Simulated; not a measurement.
Method: DFT PBE, scalar-relativistic, plane waves, PAW. All cells share a 420 eV cutoff and Γ-centred k meshes spaced at most about 0.3 Å⁻¹ (about 0.25 or finer for metals, 2π included). No spin polarisation.

Formation energies are uncorrected and refer to the elements' standard structures at the same level (F₂ as a molecule).

Temperature and zero-point effects are left out. Larger cells and other orderings weren't all tried, so the list isn't exhaustive. Kohn–Sham gaps at this level usually fall short of measured ones.

A search for B3F2 gave 10 distinct relaxed structures. Coordination counts F atoms around B (those within 1.25 times the shortest such distance or 1.15 times the sum of covalent radii; the shortest distance is added where it is long for a bond; a slash parts the counts of unlike sites). Cells relaxed within their symmetry can be saddle points.

Problem. What is the best candidate for B3F2?

Solution. The one with space group Pm (No. 6), reached from: a relaxed cell, shaken at random and relaxed again. It has a = 3.524 Å, b = 6.457 Å, c = 4.052 Å, β = 113.8°, 8.4 Å³/atom, a gap of 1.46 eV on the mesh. Around B on a site of symmetry m lie 1 F at 1.42 Å, 2 B at 1.73 Å and 2 B at 1.84 Å; B on a second site of symmetry m has 1 F at 1.35 Å and 2 B at 1.75 Å; around B on a site of symmetry 1 lie 1 F at 1.52 Å and 2 B at 1.73–1.81 Å; F on a site of symmetry m is surrounded by 1 B at 1.42 Å; 3 more sites not described. Its energy over the elements is −0.797 eV/atom. Whether it is stable depends on the other phases of the system, which aren't compared here. An observed structure of this formula, if there is one, may be missing.

```yaml
crystal:
  lattice:
    - [3.52387, 0.00000, 0.00000]
    - [0.00000, 6.45705, 0.00000]
    - [-1.63733, 0.00000, 3.70615]
  atoms:
    - { symbol: B, position: [0.03343, 0.50000, 0.20058] }
    - { symbol: B, position: [0.17059, 0.00000, 0.23647] }
    - { symbol: B, position: [0.65220, 0.33391, 0.20755] }
    - { symbol: B, position: [0.65220, 0.66609, 0.20755] }
    - { symbol: B, position: [0.28806, 0.25347, 0.39473] }
    - { symbol: B, position: [0.28806, 0.74653, 0.39473] }
    - { symbol: F, position: [0.97857, 0.50000, 0.83299] }
    - { symbol: F, position: [0.98891, 0.00000, 0.87299] }
    - { symbol: F, position: [0.47048, 0.74864, 0.82271] }
    - { symbol: F, position: [0.47048, 0.25136, 0.82271] }
```

Problem. How much higher is the P4mm structure with 10.8 Å³/atom and coordination B 1/2 from 2.0 Å (reached from: Cu3Te2 type (P4mm))?

Solution. 286 meV/atom. It has no gap on its mesh. It holds B–B nets (shortest 1.69 Å).

Problem. How much higher is the P31m structure with 10.8 Å³/atom and coordination B 2 from 1.8 Å (reached from: random cell with space group P31m)?

Solution. 1.25 eV/atom. It has no gap on its mesh. It holds B–B units of three or more atoms (shortest 1.91 Å).
